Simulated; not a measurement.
**N started in the widest void in anatase TiO2, 109 atoms, charge −1**

All numbers come from an electronic-structure code (PAW, plane waves, no spin–orbit coupling) at the single k point (¼, ¼, ¼) without its symmetry partners. The atoms were relaxed with PBEsol in a fixed cell; other functionals are single points on those atoms unless said otherwise. The valence top and gap of the host come from its small cell on a dense mesh, with the band extrema sought between the mesh points, lined up by the mean potential, PBEsol gap 2.10 eV, HSE06 gap 3.65 eV, r²SCAN gap 2.54 eV. The charge correction uses an assumed dielectric constant of 40.

Relaxed structure:

```
Ti O N
1.0
    11.31128    0.00001   -0.00003
     0.00001   11.31128   -0.00003
    -0.00002   -0.00002    9.54839
Ti O N
36 72 1
Cartesian
  11.3069 11.3071 9.5336
  11.3066 3.7629 9.5346
  0.0066 7.5340 9.5177
  3.7669 11.2923 9.5339
  3.7673 3.7713 9.5377
  3.7671 7.5249 9.5081
  7.5380 11.3070 9.5333
  7.5395 3.7629 9.5348
  7.5274 7.5341 9.5181
  11.3110 1.8775 2.3754
  11.3079 5.6521 2.3667
  11.3107 9.4136 2.3679
  3.7671 1.8751 2.3664
  3.7672 5.6478 2.3792
  3.7672 9.4119 2.3709
  7.5346 1.8773 2.3754
  7.5377 5.6519 2.3667
  7.5345 9.4138 2.3681
  1.8732 11.3052 7.1389
  1.8732 3.7833 7.1394
  1.9059 7.5491 7.1470
  5.6597 11.3055 7.1388
  5.6613 3.7835 7.1395
  5.6289 7.5489 7.1471
  9.4224 0.0072 7.1467
  9.4227 3.7688 7.1484
  9.4228 7.5494 7.1613
  1.8889 1.8871 4.7570
  1.8771 5.6491 4.7663
  1.8819 9.4363 4.7663
  5.6455 1.8872 4.7569
  5.6579 5.6494 4.7661
  5.6527 9.4364 4.7665
  9.4228 1.8894 4.7575
  9.4232 5.6646 4.7623
  9.4230 9.4267 4.7573
  11.3088 11.3032 1.9699
  0.0032 3.7627 1.9726
  11.3015 7.5342 1.9637
  3.7673 0.0013 1.9729
  3.7674 3.7502 1.9833
  3.7671 7.5365 1.9657
  7.5366 11.3032 1.9700
  7.5313 3.7627 1.9726
  7.5442 7.5342 1.9638
  11.3082 1.8900 4.3574
  11.3022 5.6800 4.3459
  11.3046 9.4061 4.3443
  3.7670 1.8847 4.3445
  3.7671 5.6354 4.3821
  3.7671 9.4545 4.3744
  7.5373 1.8903 4.3576
  7.5433 5.6797 4.3459
  7.5410 9.4062 4.3443
  11.3038 1.8778 0.3993
  11.2909 5.6405 0.3884
  0.0064 9.4215 0.3839
  3.7671 1.8791 0.3828
  3.7664 5.6116 0.4489
  3.7669 9.4474 0.4307
  7.5415 1.8777 0.3993
  7.5550 5.6404 0.3885
  7.5282 9.4215 0.3841
  11.2949 0.0672 7.5642
  11.2956 3.7095 7.5637
  11.3055 7.5865 7.5543
  3.7670 11.2346 7.5326
  3.7671 3.8486 7.5359
  3.7668 6.7487 7.6060
  7.5503 0.0669 7.5645
  7.5501 3.7091 7.5637
  7.5400 7.5874 7.5546
  1.8783 1.8739 2.7717
  1.8782 5.6523 2.7798
  1.8799 9.4158 2.7785
  5.6560 1.8739 2.7719
  5.6560 5.6523 2.7797
  5.6543 9.4156 2.7783
  9.4228 1.8790 2.7763
  9.4229 5.6399 2.7772
  9.4228 9.4261 2.7721
  1.8828 11.3087 9.1184
  1.8824 3.7652 9.1196
  1.8653 7.4726 9.1508
  5.6510 11.3084 9.1185
  5.6519 3.7657 9.1196
  5.6689 7.4712 9.1514
  9.4227 11.2851 9.1385
  9.4229 3.7673 9.1372
  9.4228 7.5186 9.1274
  1.8974 0.0092 5.1454
  1.9021 3.7649 5.1463
  1.9695 7.5414 5.1889
  5.6362 0.0093 5.1451
  5.6320 3.7650 5.1469
  5.5648 7.5410 5.1888
  9.4228 0.0000 5.1566
  9.4230 3.7792 5.1625
  9.4228 7.5443 5.1730
  1.9019 1.8879 6.7312
  1.6805 5.6226 6.7069
  1.6926 9.4677 6.7082
  5.6326 1.8877 6.7314
  5.8538 5.6228 6.7075
  5.8423 9.4678 6.7074
  9.4229 1.8878 6.7231
  9.4222 5.6554 6.7515
  9.4227 9.4415 6.7406
  3.7677 8.1827 7.5753
```

Chemical potentials μ are those of reference phases of the elements at zero temperature by the same functional (the usual solids, diamond for C, grey Sn, and the molecules H2, N2, O2, F2, Cl2, Br2 and S8).

```tsv
functional	E(defect) − E(host) − Σ nμ + q·E_VBM (eV)	monopole (eV)	alignment (eV)	formation energy at E_F = VBM (eV)	moment (μB)	wall time, shared host
PBEsol	5.15	0.05	-0.08	5.12	0 (no spin)	27 s on NVIDIA GB200 (relaxation)
```

(1) Estimate the formation energy and moment that HSE06 gives on these atoms.

HSE06 one-electron levels near the gap (the ten most localised at most), from the host's valence top, not corrected for the charge's images:

```
level (eV)  spin  filling  atoms sharing it  element of the atom with most weight
     -0.29  both     2.00              52.1                                spread
     -0.29  both     2.00              54.1                                spread
     -0.28  both     2.00              52.7                                spread
     -0.27  both     2.00              49.6                                spread
     -0.25  both     2.00              58.5                                spread
     -0.23  both     2.00              48.7                                spread
     -0.12  both     2.00              65.8                                spread
     -0.09  both     2.00              60.9                                spread
      0.49  both     2.00               8.4                                     N
      0.86  both     2.00               4.9                                     N
```

r²SCAN one-electron levels near the gap (the ten most localised at most), from the host's valence top, not corrected for the charge's images:

```csv
level (eV),spin,filling,atoms sharing it,element of the atom with most weight
-0.29,both,2.00,57.4,spread
-0.28,both,2.00,46.5,spread
-0.28,both,2.00,56.4,spread
-0.27,both,2.00,51.5,spread
-0.27,both,2.00,58.0,spread
-0.25,both,2.00,59.1,spread
-0.22,both,2.00,51.7,spread
-0.09,both,2.00,61.3,spread
0.38,both,2.00,9.2,N
0.77,both,2.00,5.1,N
```

All elements are taken at their own reference at once; growth conditions shift these energies, within the limits that competing phases set.

One k point and a cell of this size can leave errors of several tenths of an eV in such numbers.

Answers

(1) 6.80 eV at E_F = VBM (6.82 eV before the monopole term 0.05 eV and the alignment -0.07 eV), moment 0 (no spin). r²SCAN gives 5.80 eV.
